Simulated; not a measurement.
Input and command of a calculation (plane waves; scalar-relativistic PAW potentials unless the input names others):

```yaml
crystal:
  lattice:
    - [3.869933167, 0.0, 0.0]
    - [-1.9349665835, 3.3514604335, 0.0]
    - [0.0, 0.0, 32.6074588699]
  atoms:
    - { symbol: Zn, position: [0.3333333333, 0.6666666667, 0.4493980808] }
    - { symbol: S, position: [0.6666666667, 0.3333333333, 0.4493408939] }
    - { symbol: Zn, position: [0.0, 0.0, 0.5506591061] }
    - { symbol: S, position: [0.3333333333, 0.6666666667, 0.5506019192] }
  periodic: [true, true, false]
basis:
  ecutwfc: 420
kpoints:
  mp_grid: { grid: [6, 6, 1] }
hamiltonian:
  xc: pbe
  dispersion: d3bj
scf:
  occupations: { method: gaussian, width: 0.02 }
  convergence: { dr2_threshold: 0.0 }
  max_iter: 60
output:
  forces: true
  eigenvalues: true
  stress: true
relax:
  adjacent_minimum: "off"
  f_tol: 0.01
  max_steps: 50
  constraints: [{ sites: [0, 2], fix: xy }]
```

```bash
dft run input.yaml --threads 1 --pin off --max-ram 2560MiB --backend cpu --events-out ev --progress --plain --runs-dir out
```

Question: What is wrong with this input?

Answer: The program refuses it, because of an SCF threshold below what rounding errors let most runs reach (scf.convergence.dr2_threshold: not typed → 0.0). Without that key it is accepted.

Abridged log:
```
Error: invalid value for `scf.convergence.dr2_threshold`: must be finite and > 0; got 0 eV
```